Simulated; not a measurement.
# NaFeAs (P4/nmm): equation of state

An exercise on one series of results from a longer session: the logs are not shown, and one member is left open.

Computed with an electronic-structure code (DFT PBE, scalar-relativistic, plane waves, PAW, unless a step's input says otherwise).

Spin polarisation is switched off on purpose; where the compound carries moments, volume, stiffness and gap are then not the real material's.

## The system as given

The structure is tetragonal, space group P4/nmm (No. 129). The conventional cell has a = 3.918 Å, b = 3.918 Å, c = 6.916 Å, α = 90.00°, β = 90.00°, γ = 90.00°. Na (site symmetry 4mm) is surrounded by 5 As at 2.99 to 3.23 Å and 4 Fe at 3.10 Å. Around Fe (site symmetry -4m2) lie 4 As at 2.34 Å. As (site symmetry 4mm) has 4 Fe at 2.34 Å and 5 Na at 2.99 to 3.23 Å as nearest neighbours.

Coordinates:

```cif
data_structure
_symmetry_space_group_name_H-M 'P4/nmm:1'
_symmetry_Int_Tables_number 129
_cell_length_a 3.9180
_cell_length_b 3.9180
_cell_length_c 6.9158
_cell_angle_alpha 90.000
_cell_angle_beta 90.000
_cell_angle_gamma 90.000
_cell_volume 106.16
loop_
_atom_site_label
_atom_site_type_symbol
_atom_site_symmetry_multiplicity
_atom_site_Wyckoff_symbol
_atom_site_fract_x
_atom_site_fract_y
_atom_site_fract_z
_atom_site_occupancy
Na1 Na 2 c 0.50000 0.00000 0.65309 1
Fe1 Fe 2 a 0.00000 0.00000 0.00000 1
As1 As 2 c 0.50000 0.00000 0.18550 1
```

An earlier run at PBE left this cell at 17.694 Å³/atom and 0.00 GPa (10×10×6 mesh).

Volume factors to run: 0.980, 1.020, 0.960, 1.040.

The first run:

Contents of input.yaml:

```yaml
crystal:
  lattice:
    - [3.8917508616, 0.0, 0.0]
    - [0.0, 3.8917508616, 0.0]
    - [0.0, 0.0, 6.8693375319]
  atoms:
    - { symbol: Na, position: [0.5, 0.0, 0.653087766] }
    - { symbol: Na, position: [0.0, 0.5, 0.346912234] }
    - { symbol: Fe, position: [0.0, 0.0, 0.0] }
    - { symbol: Fe, position: [0.5, 0.5, 0.0] }
    - { symbol: As, position: [0.5, 0.0, 0.1854962446] }
    - { symbol: As, position: [0.0, 0.5, 0.8145037554] }
basis:
  ecutwfc: 420
  ecutrho_ratio: 4
kpoints:
  mp_grid: { grid: [10, 10, 6] }
hamiltonian:
  xc: pbe
scf:
  occupations: { method: gaussian, width: 0.05 }
output:
  forces: true
  stress: true
  eigenvalues: true
relax:
  f_tol: 0.01
  max_steps: 40
  cell: { stress_tol: 0.1, fix: [volume] }
```

Run with:

```bash
$ dft run input.yaml --threads 2 --pin off --max-ram 5120MiB --backend cpu --events-out ev --progress --plain --runs-dir out
```

Among the steps run: Volume × 0.980; Scaling the volume by 1.020; At 0.960 of the relaxed volume; Volume × 1.040.

One of the session's tables, all rows but one given; the rest of the session is left out.

It belongs to the step «The fit». 

| volume (Å³/atom) | energy (meV/atom) | pressure (GPa) |
| --- | --- | --- |
| 16.986 | 4.51 | 2.18 |
| 17.340 | ? | ? |
| 17.694 | 0.00 | 0.00 |
| 18.048 | 0.88 | -0.79 |
| 18.402 | 3.25 | -1.36 |

Q: Estimate the row for volume (Å³/atom) = 17.340 from the others.

Worked estimate for «energy (meV/atom)». A straight line through the neighbours (16.986, 4.51) and (17.694, 0.00) gives 4.51 + (0.00 − 4.51) × (17.340 − 16.986) / (17.694 − 16.986) = 2.25; a parabola fitted to 3 rows on both sides gives 1.21.

The run gave: energy (meV/atom): 1.06; pressure (GPa): 0.99. In «energy (meV/atom)» the line misses by +1.19 and the parabola by +0.15.

Timing: 5 of the runs behind this (inputs of 6 atoms) took 24 to 48 s of wall time each (median 27 s), on 2 threads of Intel Xeon 6975P-C (Granite Rapids). The hosts were shared, so the times are rough. The program was a development build.
